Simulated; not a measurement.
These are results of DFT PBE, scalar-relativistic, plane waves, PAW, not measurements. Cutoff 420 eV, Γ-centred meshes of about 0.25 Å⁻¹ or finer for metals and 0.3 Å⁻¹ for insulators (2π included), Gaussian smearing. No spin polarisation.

These are static total energies at zero pressure.

Two relaxed structures of GaSn₃Te₃N:

A.

Space group R3m:H (No. 160). a = 8.116 Å, b = 8.116 Å, c = 14.699 Å, α = 90.00°, β = 90.00°, γ = 120.00°
```json
{"atom": "Ga", "site": "3a", "symmetry": "3m", "x": "0.3333", "y": "0.6667", "z": "0.9146"}
{"atom": "Sn", "site": "9b", "symmetry": ".m", "x": "0.4807", "y": "0.5193", "z": "0.2526"}
{"atom": "Te", "site": "9b", "symmetry": ".m", "x": "0.5036", "y": "0.4964", "z": "0.4730"}
{"atom": "N", "site": "3a", "symmetry": "3m", "x": "0.3333", "y": "0.6667", "z": "0.2145"}
```

B.

Space group P4/mmm (No. 123). a = 4.309 Å, b = 4.309 Å, c = 12.292 Å, α = 90.00°, β = 90.00°, γ = 90.00°
| atom | site | symmetry | x | y | z |
| --- | --- | --- | --- | --- | --- |
| Ga | 1c | 4/mmm | 0.5000 | 0.5000 | 0.0000 |
| Sn | 2g | 4mm | 0.0000 | 0.0000 | 0.1680 |
| Sn | 1d | 4/mmm | 0.5000 | 0.5000 | 0.5000 |
| Te | 2h | 4mm | 0.5000 | 0.5000 | 0.2431 |
| Te | 1b | 4/mmm | 0.0000 | 0.0000 | 0.5000 |
| N | 1a | 4/mmm | 0.0000 | 0.0000 | 0.0000 |

**Question.** Which is lower in energy, and by how much?

**Answer.** They are level within the accuracy (3 meV/atom apart, with B the lower in these runs). A has space group R3m (No. 160), 34.9 Å³/atom and no gap on its mesh; B has space group P4/mmm (No. 123), 28.5 Å³/atom and no gap. The shortest distance is 2.15 Å (Sn–N) in A and 2.06 Å (Sn–N) in B. In A, Ga is surrounded by 3 Te at 2.79 Å; Sn has 1 N at 2.15 Å, 2 Te at 3.01 Å and 1 Te at 3.26 Å; around Te lie 1 Ga at 2.79 Å, 2 Sn at 3.01 Å and 1 Sn at 3.26 Å; N has 3 Sn at 2.15 Å. In B, around Ga lie 2 Te at 2.99 Å and 4 N at 3.05 Å; Sn on a site of symmetry 4mm is surrounded by 1 N at 2.06 Å and 4 Te at 3.18 Å; Te on a site of symmetry 4mm is surrounded by 1 Ga at 2.99 Å and 5 Sn at 3.16–3.18 Å; N has 2 Sn at 2.06 Å and 4 Ga at 3.05 Å; 2 more sites not described. Both come from trial cells of a structure search.

For metals, differences of a few meV/atom aren't resolved. Spin–orbit coupling, which can matter for Te, is left out. B has imaginary phonons (to 175i cm⁻¹), so it is a saddle point at this level. Other cells relaxed within their symmetry can be saddle points.

Wall-clock times, where recorded: PBE cell relaxation (2 runs, 8 atoms), 4 to 14 min each on one thread; PBE phonon run, 30 min on 3 threads. They ran on Intel Xeon Platinum 8175M (Skylake/Cascade Lake). Launch command of the longest: `dft run input.yaml --threads 3 --pin off --max-ram 7680MiB --backend cpu --events-out ev --progress --plain --runs-dir out`. Each time covers all that its run computed. The hosts were shared, and the program was a development build.
